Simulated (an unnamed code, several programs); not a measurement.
BaCaTe2 as one 4-atom ordering (R-3m) on the rocksalt lattice, relaxed with r2SCAN in the unnamed code (plane waves, PAW): it is trigonal, R-3m (No. 166); a = 4.748 Å, c = 23.337 Å in the conventional setting, 37.96 Å³ an atom. Ca has 6 Te at 3.25 Å; Ba has 6 Te at 3.48 Å; Te has 3 Ca at 3.25 Å and 3 Ba at 3.48 Å. The cell was then scaled with its shape and fractional coordinates held, which makes it stiffer than a relaxed compression. The calculation is spin-unpolarised, and the structure need not be a phase that has been made.

```tsv
V (Å³/atom)	E (meV/atom)
35.686	16.76
37.964	0.00
39.103	3.48
40.242	13.36
```

(1) Pass a cubic E = c₀ + c₁u + c₂u² + c₃u³, with u = V − 38.249 Å³, through these points.

(2) Where is the minimum, and what bulk modulus follows?

(3) Predict the energy and the pressure at the withheld volume, 36.825 Å³.

Answers

(1) c₀ = 0.21, c₁ = +1.538, c₂ = 2.793, c₃ = -0.1275 (meV and Å³).

(2) dE/du = 0 at u = -0.270, so V₀ = 37.98 Å³. B = V₀ d²E/dV² = 37.98 × (2c₂ + 6c₃u) = 37.98 × 5.793 = 220 meV/Å³, and 1 meV/Å³ is 0.16022 GPa: 35 GPa. A third-order Birch-Murnaghan fit to all five points gives 37.97 Å³ and 35 GPa.

(3) With u = -1.424: E ≈ 4.05 meV and P = −dE/dV ≈ +1.15 GPa. The run gives 4.00 meV and, from its stress, +1.15 GPa.

Run times: 5 of the runs behind this (r2SCAN single point; inputs of 4 atoms) needed 18 to 20 s of wall time each (median 19 s), on 2 threads of Arm Neoverse N1. Launch command: `dft run input.yaml --threads 2 --pin off --max-ram 2764MiB --backend cpu --events-out ev --progress --plain --runs-dir out`. The hosts were shared, and the unnamed code was a development build.
